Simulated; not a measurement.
Two states of P2W

```yaml
crystal:
  lattice:
    - [5.03038, 0.00000, 0.00000]
    - [0.04977, 3.22878, 0.00000]
    - [0.00000, 0.00000, 15.18255]
  atoms:
    - { symbol: P, position: [0.87175, 0.85890, 0.31760] }
    - { symbol: P, position: [0.37610, 0.84974, 0.21413] }
    - { symbol: P, position: [0.19911, 0.35630, 0.04188] }
    - { symbol: P, position: [0.69474, 0.85351, 0.11430] }
    - { symbol: W, position: [0.00146, 0.35964, 0.19629] }
    - { symbol: W, position: [0.49418, 0.37167, 0.33317] }
```

Method: PBE, with U_eff = 3.51 eV on W d (all-electron-ortho-atomic projectors); PAW, plane waves to 420 eV, 4×6×1 Γ-centred mesh, fermi-dirac occupations (width 0.1 eV), atoms fixed.

State A: W6 up (collinear spin). State B: no moments (no spin polarisation).

Q: Which state is lower, and how do they differ?

A: State A is lower by 43.3 meV an atom at zero smearing; in free energy at this smearing B lies +45.6 meV an atom from A.

```csv
state,free energy (meV/atom),largest moment in a small sphere (μB),net moment (μB/cell),gap on mesh (eV),pressure (GPa),largest force (eV/Å)
A,0.0,1.61,2.17,metal,-2.7,1.39
B,45.6,0.00,0.00,metal,-4.7,2.04
```

Origin: a slab in vacuum, so it need not be a known compound. Caveats: the exchange-correlation potential is rough where the density is thin; the k mesh is coarse if the cell is a metal; stress is the mean over slab and vacuum; atoms or cell far from equilibrium.

Run times: of two timed runs behind this (inputs of 6 atoms), the shorter took 12 s of wall time and the longer 36 s, on one thread (processor not recorded). The program was a development build.
